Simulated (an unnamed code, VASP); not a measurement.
# Ga2O3 (Ga2O3 (0001), 8 units) in two plane-wave programs, part 2 of 2

One calculation is typed for both programs; each brings its own data sets. How far apart do they land? Of the first pair: The structure shown is the start of the unnamed-code relaxation below; VASP solves that cell, so the two are compared at the walk's first step.

VASP 6.6.1 and the unnamed code.

So far. Step 4 (Side by side): The forces differ by 13 meV/Å r.m.s., which is 1.7 % of the r.m.s. force of 0.790 eV/Å (both taken over all components). Where the cell holds vacuum, a pressure given here is an average over it and none of the material. Step 5 (unnamed code: relaxation, PBEsol): This is the run of step 2 again, met here at its other cell.

### Step 6. VASP: single point, PBEsol, relaxed atoms in a fixed cell, pair 2

Level of this step: PBEsol; plane waves and PAW (Ga_d, O) (VASP).

The same cell, functional and mesh now go to VASP, with its own data sets.

INCAR

```
SYSTEM = Ga2O3
PREC = Accurate
ENCUT = 520
EDIFF = 1E-06
NELM = 120
ISMEAR = 0
SIGMA = 0.01
LREAL = Auto
ALGO = Normal
GGA = PS
NBANDS = 204
LORBIT = 11
LWAVE = .FALSE.
LCHARG = .FALSE.
ISIF = 2
LDIPOL = .TRUE.
IDIPOL = 3
DIPOL = 0.5 0.5 0.5
LVHAR = .TRUE.
LASPH = .TRUE.
GGA_COMPAT = .FALSE.
EFERMI = MIDGAP
NELMDL = -8
KPAR = 4
```

POSCAR

```
Ga2O3
1.0
    4.9799999995      0.0000000000      0.0000000000
   -2.4899999998      4.3128065104      0.0000000000
    0.0000000000      0.0000000000     35.3247000000
Ga O
16 24
Direct
    0.6666666667      0.3333333333      0.2748537075
    0.3333333334      0.6666666666      0.3019106441
    0.0000000000      1.0000000000      0.3120534668
    0.6666666667      0.3333333333      0.3652834478
    0.3333333334      0.6666666666      0.3805805558
    0.0000000000      1.0000000000      0.4276241756
    0.6666666667      0.3333333333      0.4451677962
    0.3333333334      0.6666666666      0.4915904738
    0.0000000000      1.0000000000      0.5084095262
    0.6666666667      0.3333333333      0.5548322038
    0.3333333334      0.6666666666      0.5723758244
    0.0000000000      1.0000000000      0.6194194441
    0.6666666667      0.3333333333      0.6347165522
    0.3333333334      0.6666666666      0.6879465332
    0.0000000000      1.0000000000      0.6980893559
    0.6666666667      0.3333333333      0.7251462925
    0.3026814953      0.9846671357      0.2765553815
    0.0153328643      0.3180143595      0.2765553815
    0.6819856405      0.6973185047      0.2765553815
    0.0243036454      0.6674749786      0.3404377530
    0.3325250214      0.3568286668      0.3404377530
    0.6431713332      0.9756963546      0.3404377530
    0.9711964654      0.3354882651      0.4046571540
    0.6645117349      0.6357082002      0.4046571540
    0.3642917998      0.0288035346      0.4046571540
    0.6974219198      0.9999436457      0.4682010809
    0.0000563543      0.6974782740      0.4682010809
    0.3025217260      0.3025780802      0.4682010809
    0.6359114136      0.6667230209      0.5317989191
    0.3332769791      0.9691883926      0.5317989191
    0.0308116074      0.3640885864      0.5317989191
    0.3621368680      0.3311784015      0.5953428460
    0.6688215985      0.0309584664      0.5953428460
    0.9690415336      0.6378631320      0.5953428460
    0.3090296879      0.9991916880      0.6595622470
    0.0008083119      0.3098379998      0.6595622470
    0.6901620002      0.6909703120      0.6595622470
    0.0306518381      0.6819995309      0.7234446186
    0.3180004691      0.3486523071      0.7234446186
    0.6513476929      0.9693481619      0.7234446186
```

KPOINTS

```
Automatic mesh
0
Gamma
6 6 1
0 0 0
```

PAW data sets: Ga_d and O (PBE family, release 64).

On the command line:

```bash
$ mpirun -np 4 vasp_std
```

What it wrote:

```text
[banner, memory and clock lines left out]
running    4 mpi-ranks, on    1 nodes
[...]
[... a notice as in an earlier step ...]

 LDA part: xc-table for (Slater+PW92), standard interpolation
 POSCAR, INCAR and KPOINTS ok, starting setup
[...]
entering main loop
       N       E                     dE             d eps       ncg     rms          rms(c)
DAV:   1     0.707687466467E+04    0.70769E+04   -0.14108E+05  3440   0.264E+03
DAV:   2     0.186800779307E+04   -0.52089E+04   -0.49201E+04  3288   0.818E+02
DAV:   3     0.119986610801E+02   -0.18560E+04   -0.17664E+04  4356   0.333E+02
DAV:   4    -0.266332286180E+03   -0.27833E+03   -0.27526E+03  4072   0.134E+02
[...]
DAV:  32    -0.252146555220E+03   -0.29926E-05   -0.13314E-07  2136   0.269E-03    0.184E-04
DAV:  33    -0.252146557869E+03   -0.26494E-05   -0.11796E-07  2144   0.139E-03    0.275E-04
DAV:  34    -0.252146558525E+03   -0.65597E-06   -0.62847E-08  2248   0.131E-03
   1 F= -.25214656E+03 E0= -.25214656E+03  d E =0.000000E+00
```

Hardware: 4 MPI ranks of AMD EPYC 7R13 (Zen 3), shared host.

OUTCAR, selected parts (step 6):

```text
  Total       13.0436835     13.0436835      1.2611433     -0.0000046      0.0000000     -0.0000000
  in kB       27.5450165     27.5450165      2.6632212     -0.0000097      0.0000000     -0.0000000
  external PRESSURE =      19.2510847 kB  Pullay stress =       0.0000000 kB

 POSITION                                       TOTAL-FORCE (eV/Angst)
 -----------------------------------------------------------------------------------
      2.49000      1.43760      9.70912         0.000000      0.000000     -0.040843
      0.00000      2.87520     10.66490         0.000000      0.000000     -0.057256
      0.00000      0.00000     11.02320         0.000000      0.000000     -0.008214
      2.49000      1.43760     12.90353        -0.000000      0.000000     -0.023657
      0.00000      2.87520     13.44389         0.000000      0.000000      0.033339
      0.00000      0.00000     15.10570         0.000000      0.000000     -0.030375
      2.49000      1.43760     15.72542        -0.000000      0.000000      0.029874
      0.00000      2.87520     17.36529         0.000000      0.000000     -0.030112
      0.00000      0.00000     17.95941        -0.000000      0.000000      0.030112
      2.49000      1.43760     19.59928        -0.000000      0.000000     -0.029874
      0.00000      2.87520     20.21900        -0.000000      0.000000      0.030375
      0.00000      0.00000     21.88081        -0.000000      0.000000     -0.033339
      2.49000      1.43760     22.42117        -0.000000      0.000000      0.023657
      0.00000      2.87520     24.30150        -0.000000      0.000000      0.008214
[...]
-----------------------------------------------------------------------------------
    total drift:                               -0.000005      0.000001     -0.000171

  FREE ENERGIE OF THE ION-ELECTRON SYSTEM (eV)
  ---------------------------------------------------
  free  energy   TOTEN  =      -252.1465585254 eV

  energy  without entropy=     -252.1465585254  energy(sigma->0) =     -252.14655853

[... 2 parts as in an earlier step ...]

[... 1 further part left out ...]
[key lines of the parts left out:]
E-fermi :   0.2363
```

### Step 7. Differences

Compared:

```tsv
quantity	unnamed code	VASP	difference
gap on the k mesh (eV)	2.827	2.827	+0.001
```

The largest component of a force difference here is 56 meV/Å. A gap on the mesh is an upper bound, since the band edges may lie between its points. Where the cell holds vacuum, a pressure given here is an average over it and none of the material.

### Step 8. Summary of results

```
r.m.s. force difference (single point, PBEsol, start cell, pair 1)                    : 1.7 % of the r.m.s. force
r.m.s. force difference (single point, PBEsol, relaxed atoms in a fixed cell, pair 2) : 15 meV/Å
```

The r.m.s. force difference is 15 meV/Å (single point, PBEsol, relaxed atoms in a fixed cell, pair 2), beyond the 12 meV/Å picked in this series as the mark of a large difference. What causes the difference of the single point, PBEsol, relaxed atoms in a fixed cell, pair 2 pair stays open here. Such differences can come from data sets, numerical settings and the points named under the comparisons, not from the functional's error against experiment.

[Lines on the potential files, build, host, timing and source positions are cut from VASP's logs without a mark.]

[Logs are printed without paths, hosts, clocks, repeated set-up lines and the standing remarks that a program may print on its own settings, such as how far it seeks lower states.]

[Hosts, paths, dates, database ids (printed as entryN), source tags and the programs' standing remarks are cut or masked in the printed files.]

[VASP runs that did not converge can be left out without a line of their own.]
